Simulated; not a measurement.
Relaxed sheet of InSb (a trial structure of the honeycomb type):

```
In Sb
1.0
     4.64457    0.00000    0.00000
    -2.32228    4.02232    0.00000
     0.00000    0.00000   28.00000
In Sb
1 1
Direct
  0.33333 0.66667 0.51393
  0.66667 0.33333 0.48607
```

Theory: DFT PBE+D3(BJ), scalar-relativistic, plane waves, PAW. Settings: cutoff 420 eV, Γ-centred mesh 6×6×1 on the computed 2-atom cell, Gaussian smearing of 0.02 eV; no spin polarisation. The sheet is isolated along c (Coulomb cut-off).

Atoms relax at each strain; stress is positive in compression. Unstrained: gap 0.76 eV, thickness 0.780 Å.

Q: How does it respond to biaxial strain of -4, -2, +2, +4, +7 %?

A:
```tsv
strain (%)	ΔE (meV/cell)	σxx (N/m)	σyy (N/m)	gap	thickness (Å)
-4	82.3	1.87	1.87	0.78 eV	0.913
-2	20.0	0.89	0.89	0.97 eV	0.841
+2	18.6	-0.76	-0.76	0.50 eV	0.731
+4	71.0	-1.39	-1.39	0.21 eV	0.695
+7	191.3	-1.91	-1.91	none (metal or semimetal)	0.582
```

Spin-orbit coupling is left out, which matters for the bands of heavy elements. The smearing is narrow for a metal on this mesh. Gaps are read on the k points sampled, so a band crossing between them can be missed.

Wall time of the runs with 2 atoms in the input, where recorded: PBE+D3(BJ) relaxation (5 runs), 20 to 31 s each on one thread of Intel Xeon 6975P-C (Granite Rapids); PBE+D3(BJ) cell relaxation, 39 s on one thread of Arm Neoverse V1. The times give a sense of scale, and aren't a controlled comparison. The hosts were shared, so the times are rough. The program was a development build.
